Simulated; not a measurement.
All numbers below come from an electronic-structure code, DFT PBE, scalar-relativistic, plane waves, PAW. All cells share a 420 eV cutoff and Γ-centred k meshes spaced about 0.3 Å⁻¹ or finer (0.25 for metals, 2π included). No spin polarisation.

Relaxed structures of HfH3Cl, with energies over the first row. Coordination counts Cl or H atoms around Hf (for each partner element, those within 1.25 times its shortest distance or 1.15 times the sum of covalent radii, where it is the nearest in units of that sum or under 1.3; a plus sign parts groups by distance over the sum of covalent radii).

```tsv
#	form	sites	V (Å³/atom)	coordination	ΔE (meV/atom)
1	P-3m1	Hf 2d; H 2d, 2d, 2c; Cl 2d	12.3	Hf 1+10	0
2	P1	Hf 1a; H 1a, 1a, 1a; Cl 1a	15.8	Hf 8	48
3	P4mm	Hf 1b; H 2c, 1b; Cl 1a	10.4	Hf 10	57
4	Cmcm	Hf 4c; H 4c, 8f; Cl 4b	10.7	Hf 10	134
```

A further structure, relaxed alike:

```yaml
crystal:
  lattice:
    - [1.71392, -6.30209, 0.00000]
    - [1.71392, 6.30209, 0.00000]
    - [0.00000, 0.00000, 7.07683]
  atoms:
    - { symbol: Hf, position: [0.00000, 0.00000, 0.50000] }
    - { symbol: Hf, position: [0.00000, 0.00000, 0.00000] }
    - { symbol: H, position: [0.92499, 0.07501, 0.25000] }
    - { symbol: H, position: [0.07501, 0.92499, 0.75000] }
    - { symbol: H, position: [0.57595, 0.42405, 0.56229] }
    - { symbol: H, position: [0.42405, 0.57595, 0.06229] }
    - { symbol: H, position: [0.57595, 0.42405, 0.93771] }
    - { symbol: H, position: [0.42405, 0.57595, 0.43771] }
    - { symbol: Cl, position: [0.14368, 0.85632, 0.25000] }
    - { symbol: Cl, position: [0.85632, 0.14368, 0.75000] }
```

Question: Where does it fall in the ranking, and at what energy?

Answer: It falls between rows 3 and 4, 77 meV/atom above row 1, with space group Cmcm (No. 63) and 15.3 Å³/atom. Counting Cl or H atoms around Hf, this cell has Hf 8 and row 1 has Hf 1+10. Around Hf lie 6 H at 2.01 Å and 2 Cl at 2.53 Å; H on a site of symmetry m2m is surrounded by 2 Hf at 2.01 Å, 4 H at 2.17 Å and 1 Cl at 2.76 Å; H on a site of symmetry m has 2 Hf at 2.01 Å, 3 H at 2.11–2.17 Å, 1 H at 2.66 Å and 2 Cl at 2.92 Å; around Cl lie 2 Hf at 2.53 Å, 1 H at 2.76 Å and 4 H at 2.92 Å.

No dispersion correction is applied, so the spacing and binding between layers, chains or molecules are poorly described (P-3m1, P1, Cmcm at 15.3 Å³/atom), and this can change margins and order among such cells. Spin–orbit coupling, which can matter for Hf, is left out. With hydrogen, zero-point motion can shift such differences by 10 meV/atom or more. With atoms moved at random, row 1 (by 21 meV/atom) and row 3 (by 15 meV/atom) fell into a lower structure and row 2 came back. Row 4 and the further cell had no clear such test and can be saddle points.

Wall time of the runs, where recorded: PBE cell relaxation (5 runs, 5 to 10 atoms), 23 s to 4.8 min each on one thread; PBE phonon run, 19 min on 3 threads. They ran on Intel Xeon 6975P-C (Granite Rapids). Launch command of the longest: `dft run input.yaml --threads 3 --pin off --max-ram 7680MiB --backend cpu --events-out ev --progress --plain --runs-dir out`. The times give a sense of scale, and aren't a controlled comparison. The hosts were shared, and the program was a development build.
